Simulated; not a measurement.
What DFT gives for Zr2SnSb3

```xyz
6
Lattice="4.1270 -0.0520 0.1350 -0.0520 4.0848 -0.1535 0.2981 -0.3388 8.7299" Properties=species:S:1:pos:R:3 pbc="T T T"
Sn    0.0252    0.0804    0.0532
Zr    0.2308    1.7887    6.2700
Zr    2.2124   -0.0426    2.3683
Sb    2.2829    1.6819    8.6553
Sb    4.0432    1.9450    3.4910
Sb    2.1305    3.8420    5.2724
```

Method: r2SCAN, no spin polarisation; PAW, plane waves to 500 eV, 5×5×2 (shifted by 0, 0, 0.5 steps) mesh, methfessel-paxton occupations (width 0.1204 eV), atoms fixed.

**Forces.** The largest is on Zr2: 1.17 eV/Å, components (-0.87, 0.20, 0.76). It makes 123° with the line to a nearest neighbour, Sb5 at 2.94 Å.
**Contacts.** Sn–Sb at 2.76 Å: least valence density 0.37 e/Å³ and ELF 0.49 there. Sn–Zr at 2.92 Å: least valence density 0.30 e/Å³ and ELF 0.41 there. Zr–Sb at 2.93 Å: least valence density 0.31 e/Å³ and ELF 0.46 there. These are pseudo-fields; inside the PAW spheres they differ from the all-electron ones.
**Stress.** The pressure is 0.6 GPa (compression positive), so with the atoms held at these fractions the cell would first expand; the forces are large, so a full relaxation may end otherwise. The principal stresses -4.6, 2.0, 4.5 GPa differ, so its shape would change too.
**Electronic structure.** It is a metal, with about 2.5 states/eV a cell as the mean within 0.25 eV of the Fermi level, mostly Zr d (50 %) and Sb p (32 %).

Origin: a known structure type with other elements, at an estimated volume, so it need not be a known compound. Caveats: the k mesh is coarse if the cell is a metal.

The run behind this (6 atoms in its input) needed 57 s (wall time) on one thread (processor not recorded). The program was a development build.
